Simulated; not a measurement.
An added N started as a split pair with a N atom in wurtzite GaN, 97 atoms, charge +1

All numbers come from an electronic-structure code (PAW, plane waves, no spin–orbit coupling) at the single k point (¼, ¼, ¼) without its symmetry partners. The atoms were relaxed with PBEsol in a fixed cell; other functionals are single points on those atoms unless said otherwise. The valence top and gap of the host come from its small cell on a dense mesh, with the band extrema sought between the mesh points, lined up by the mean potential, PBEsol gap 1.87 eV, HSE06 gap 3.19 eV. The charge correction uses an assumed dielectric constant of 9.5.

Cell: a = 9.548 Å, b = 11.025 Å, c = 10.371 Å, α = 90.00°, β = 90.00°, γ = 90.00°.

Nearest atoms after relaxation, from the placed atom (for vacancies from the middle of the vacant sites): N at 1.27 Å, Ga at 1.94 Å, Ga at 1.95 Å, Ga at 2.66 Å, Ga at 2.71 Å, N at 2.74 Å, N at 2.84 Å, N at 2.87 Å.

Chemical potentials μ are those of reference phases of the elements at zero temperature by the same functional (the usual solids, diamond for C, grey Sn, and the molecules H2, N2, O2, F2, Cl2, Br2 and S8).

| functional | E(defect) − E(host) − Σ nμ + q·E_VBM (eV) | monopole (eV) | alignment (eV) | formation energy at E_F = VBM (eV) | moment (μB) | wall time, shared host |
| --- | --- | --- | --- | --- | --- | --- |
| PBEsol | 3.00 | 0.21 | -0.02 | 3.19 | 2.0 | 10 s on NVIDIA GB200 (relaxation) |
| HSE06 | 2.61 | 0.21 | -0.01 | 2.81 | 2.0 | 73 s on NVIDIA GB200 |

HSE06 one-electron levels near the gap (the ten most localised at most), from the host's valence top, not corrected for the charge's images:

```
level (eV)  spin  filling  atoms sharing it  element of the atom with most weight
     -0.20    up     1.00              59.2                                spread
     -0.17  down     1.00              58.2                                spread
     -0.11    up     1.00              53.8                                spread
     -0.08  down     1.00              57.9                                spread
      0.00    up     1.00               9.3                                     N
      0.09    up     1.00               6.6                                     N
      2.94  down     0.00               4.3                                     N
      3.04  down     0.00               4.2                                     N
```

PBEsol tends to spread a hole over several anions where a hybrid would trap it on one, and single points on PBEsol atoms lack that distortion.

All elements are taken at their own reference at once; growth conditions shift these energies, within the limits that competing phases set.

One k point and a cell of this size can leave errors of several tenths of an eV in such numbers.
